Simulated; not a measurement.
The guess for HfTi2S5 was proposed by analogy with related compounds (P3m1, No. 156). Its size is a guess.

Space group P3m1 (No. 156). a = 3.500 Å, b = 3.500 Å, c = 14.900 Å, α = 90.00°, β = 90.00°, γ = 120.00°
```tsv
atom	site	symmetry	x	y	z
Hf	1a	3m.	0.0000	0.0000	0.8950
Ti	1b	3m.	0.3333	0.6667	0.5000
Ti	1c	3m.	0.6667	0.3333	0.1050
S	1c	3m.	0.6667	0.3333	0.4030
S	1a	3m.	0.0000	0.0000	0.5970
S	1a	3m.	0.0000	0.0000	0.1910
S	1c	3m.	0.6667	0.3333	0.8090
S	1b	3m.	0.3333	0.6667	0.0000
```

The calculation used an electronic-structure code, DFT PBE, scalar-relativistic, plane waves, PAW. Cutoff 420 eV, Gaussian smearing, Γ-centred meshes. Cell and atoms relax first on a coarse mesh, the cell is then made exact in the group found at 0.06 to 0.08 Å, and last on a converged mesh; the steps can't lower the symmetry of their start. Collinear spin, starting moments Ti 1.0 (×2) μB; the moments died out early, so the last step has no spin.

A guess keeps its type if space group and coordination stay and the shape of the cell changes little (axis ratios within about 15 %, angles within 6°); the volume may change.

Question: Does it keep its structure type, or change into something else?

Answer: It keeps its type. The symmetry stays P3m1 (No. 156). The volume per atom grows by 9.1 %, from 19.8 to 21.6 Å³. The shortest distance goes from 2.39 Å (Hf–S and Ti–S) to 2.44 Å (Ti–S). The ratio c/a of the conventional cell changes by a factor of 1.07. Counting neighbours within 15 % of an atom's shortest distance, the start has Hf 6, S 3/6, Ti 6 and the end Hf 6, S 3/6, Ti 6.

The last run used a 12×12×2 mesh (in the run's order of axes) for its 8-atom cell and Gaussian smearing of 0.10 eV. Weakly bound directions are ill-defined at this level, which has no dispersion term. These runs have no spin–orbit coupling, which can matter for Hf. A later test with randomly moved atoms came back to the same energy, though modes that don't fit the test's cell weren't probed. Another cell of the same search, in P-3m1, lies 64 meV/atom lower, so this cell isn't the stable form at this level.

In counts of neighbours, a slash parts the counts of unlike sites.

Timing: 3 of the runs behind this (PBE cell relaxation; inputs of 8 atoms) took 43 s to 3 min of wall time each, on one thread of Intel Xeon Platinum 8488C (Sapphire Rapids). Launch command: `dft run input.yaml --threads 1 --pin off --max-ram 2560MiB --backend cpu --events-out ev --progress --plain --runs-dir out`. The hosts were shared, so the times are rough. The program was a development build.
